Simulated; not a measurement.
Structures of AsH3: which is lowest?

Plane-wave DFT with scalar-relativistic PAW potentials, cutoff 420 eV, Γ-centred meshes chosen by cell and gap, Gaussian smearing with energies taken to zero width. Every cell was relaxed (cell and atoms) in a run of its own, within the symmetry of its start. Functional: PBE.

Relaxed structures (starts from databases or built by putting these elements on another compound's sites):
A. Pm-3m, 4 atoms in the computed cell, a = 3.612 Å; sites (symmetry × multiplicity) H 4/mm.m × 3, As m-3m × 1; start: built
B. I4/mmm, 4 atoms in the computed cell, a = 3.088 Å, c = 5.943 Å; sites (symmetry × multiplicity) H -4m2 × 4 + 4/mmm × 2, As 4/mmm × 2; start: built
C. Pm-3m, 4 atoms in the computed cell, a = 3.066 Å; sites (symmetry × multiplicity) H 4/mm.m × 3, As m-3m × 1; start: built
D. P6_3/mmc, 8 atoms in the computed cell, a = 3.256 Å, c = 8.378 Å; sites (symmetry × multiplicity) H -6m2 × 2 + 3m. × 4, As -6m2 × 2; start: built

Task: Rank them by energy. Could pressure change the order?

Result:
| structure | group | E − E(lowest) (meV/atom) | V (Å³/atom) | gap on mesh (eV) |
| --- | --- | --- | --- | --- |
| A | Pm-3m | 0.0 | 11.78 | 0.00 |
| D | P6_3/mmc | 350 | 9.61 | 0.00 |
| B | I4/mmm | 549 | 7.08 | 0.00 |
| C | Pm-3m | 581 | 7.21 | 0.00 |

A is lowest, 350 meV/atom under D. B is denser by 4.70 Å³/atom, so pressure favours it: ΔE/ΔV, with ΔE in eV and 1 eV/Å³ = 160.2 GPa, gives about 19 GPa for equal enthalpy if both cells were rigid; at such pressures compression changes ΔV much, so this is a scale only. Other structures may lie lower than all of these, and vibrations aren't counted.

Timing: 4 timed runs behind this (PBE cell relaxation; inputs of 4 to 8 atoms) needed 7.3 s to 2.1 min of wall time each, on one thread of Intel Xeon Platinum 8488C (Sapphire Rapids). Launch command: `dft run input.yaml --threads 1 --pin off --max-ram 2560MiB --backend cpu --events-out ev --progress --plain --runs-dir out`. The hosts were shared, so the times are rough. The program was a development build.
